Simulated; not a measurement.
All cells: G0W0@PBE, plasmon-pole screening, hard PAW set made for 700 eV; response cutoff 200 eV, empty bands to 200 eV, primitive cells on a 4×4×4 mesh, the pole fitted at a frequency of each cell's own, no spin-orbit coupling. Band edges are those of the mesh. The mesh is coarse, the sums aren't at the basis limit and many cells are compressed or hypothetical, so the values aren't those of the ambient crystals.

**Question.** Order these cells by the G0W0 correction to the gap between the Kohn-Sham band edges, largest first.
A. BAs (F-43m), 2 atoms, 13.3 Å³ an atom
B. Li2O (Fm-3m), 3 atoms, 7.4 Å³ an atom
C. NaI (Fm-3m), 2 atoms, 21.5 Å³ an atom
D. KBr (Fm-3m), 2 atoms, 34.6 Å³ an atom

**Answer.** D (2.53 eV), B (2.33 eV), C (1.61 eV), A (0.48 eV).

Model cells at fixed atoms, which needn't be the relaxed known crystals. The mesh overscreens BAs strongly, which shrinks the G0W0 correction.
